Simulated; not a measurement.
The calculation used DFT PBE, scalar-relativistic, plane waves, PAW. All cells share a 420 eV cutoff and Γ-centred k meshes spaced about 0.3 Å⁻¹ or finer (0.25 for metals, 2π included). No spin polarisation.

These relaxed cells of Zr₃PdSe₄ all derive from the CsCl structure, more or less distorted, and differ in how Zr and Pd are arranged on its sites.

Cell 1.

```
CELL_PARAMETERS angstrom
3.37515 0.00000 0.00000
0.00000 3.37515 0.00000
0.00000 0.00000 13.32935
ATOMIC_POSITIONS crystal
Zr 0.50000 0.50000 0.23863
Zr 0.50000 0.50000 0.50000
Zr 0.50000 0.50000 0.76137
Pd 0.50000 0.50000 0.00000
Se 0.00000 0.00000 0.86870
Se 0.00000 0.00000 0.13130
Se 0.00000 0.00000 0.37699
Se 0.00000 0.00000 0.62301
```

Cell 2.

```
CELL_PARAMETERS angstrom
-3.35485 3.35485 3.35485
3.35485 -3.35485 3.35485
3.35485 3.35485 -3.35485
ATOMIC_POSITIONS crystal
Zr 0.00000 0.50000 0.50000
Zr 0.50000 0.00000 0.50000
Zr 0.50000 0.50000 0.00000
Pd 0.00000 0.00000 0.00000
Se 0.44497 0.00000 0.00000
Se 0.00000 0.44497 0.00000
Se 0.00000 0.00000 0.44497
Se 0.55503 0.55503 0.55503
```

Cell 3.

```
CELL_PARAMETERS angstrom
2.36840 1.36740 7.72181
-2.36840 1.36740 7.72181
0.00000 -2.73480 7.72181
ATOMIC_POSITIONS crystal
Zr 0.25487 0.25487 0.25487
Zr 0.74513 0.74513 0.74513
Zr 0.50000 0.50000 0.50000
Pd 0.00000 0.00000 0.00000
Se 0.61891 0.61891 0.61891
Se 0.13193 0.13193 0.13193
Se 0.86807 0.86807 0.86807
Se 0.38109 0.38109 0.38109
```

Question: Rank the orderings by energy per atom.

Answer: Cell 3 (R-3m) is lowest; cell 2 (I-43m) lies 81 meV/atom higher and cell 1 (P4/mmm) lies 94 meV/atom higher. Cell 3, 18.8 Å³/atom, gap 0.09 eV on its mesh: Zr on a site of symmetry 3m has 8 Se at 2.83–3.00 Å, 3 Pd at 3.28 Å and 3 Zr at 3.41 Å; around Zr on a site of symmetry -3m lie 8 Se at 2.75–2.85 Å and 6 Zr at 3.41 Å; around Pd lie 8 Se at 2.95–3.06 Å and 6 Zr at 3.28 Å; Se on its first site is surrounded by 5 Zr at 2.75–2.92 Å, 3 Pd at 2.95 Å and 6 Se at 3.36–3.52 Å; 1 more site not described. Cell 2, 18.9 Å³/atom, no gap on its mesh: around Zr lie 4 Se at 2.81 Å, 4 Se at 3.03 Å, 2 Pd at 3.35 Å and 4 Zr at 3.35 Å; around Pd lie 4 Se at 2.59 Å, 4 Se at 3.23 Å and 6 Zr at 3.35 Å; around Se lie 1 Pd at 2.59 Å, 3 Zr at 2.81 Å, 3 Zr at 3.03 Å, 1 Pd at 3.23 Å and 6 Se at 3.40 Å. Cell 1, 19.0 Å³/atom, no gap on its mesh: around Zr on a site of symmetry 4mm lie 4 Se at 2.78 Å, 4 Se at 3.02 Å, 1 Pd at 3.18 Å and 5 Zr at 3.38–3.48 Å; around Zr on a site of symmetry 4/mmm lie 8 Se at 2.90 Å and 6 Zr at 3.38–3.48 Å; around Pd lie 8 Se at 2.96 Å, 2 Zr at 3.18 Å and 4 Pd at 3.38 Å; Se on its first site is surrounded by 4 Zr at 2.78 Å, 4 Pd at 2.96 Å and 6 Se at 3.27–3.50 Å; 1 more site not described. Another cell of the search lies lower still, by 23 meV/atom.

The k mesh leaves some 4 meV/atom of noise in the energy of each metallic cell. Kohn–Sham gaps at this level usually fall short of measured ones. Trial moments fell under 0.15 μB along the way in P4/mmm and I-43m; another start might hold them. Small gaps are read on the mesh alone, and bands can cross between its points. Cells relaxed within their symmetry can be saddle points. Other orderings may lie lower. Some structure types and database cells were kept out of the candidates from the start, so a known form may be missing.

Wall-clock times with 8 atoms in the input, where recorded: PBE single point (4 runs), 25 to 46 s each; PBE cell relaxation (4 runs), 2.7 to 10 min each. They ran on one thread of Arm Neoverse V2. Launch command: `dft run input.yaml --threads 1 --pin off --max-ram 2560MiB --backend cpu --events-out ev --progress --plain --runs-dir out`. The times give a sense of scale, and aren't a controlled comparison. The hosts were shared, so the times are rough. The program was a development build.
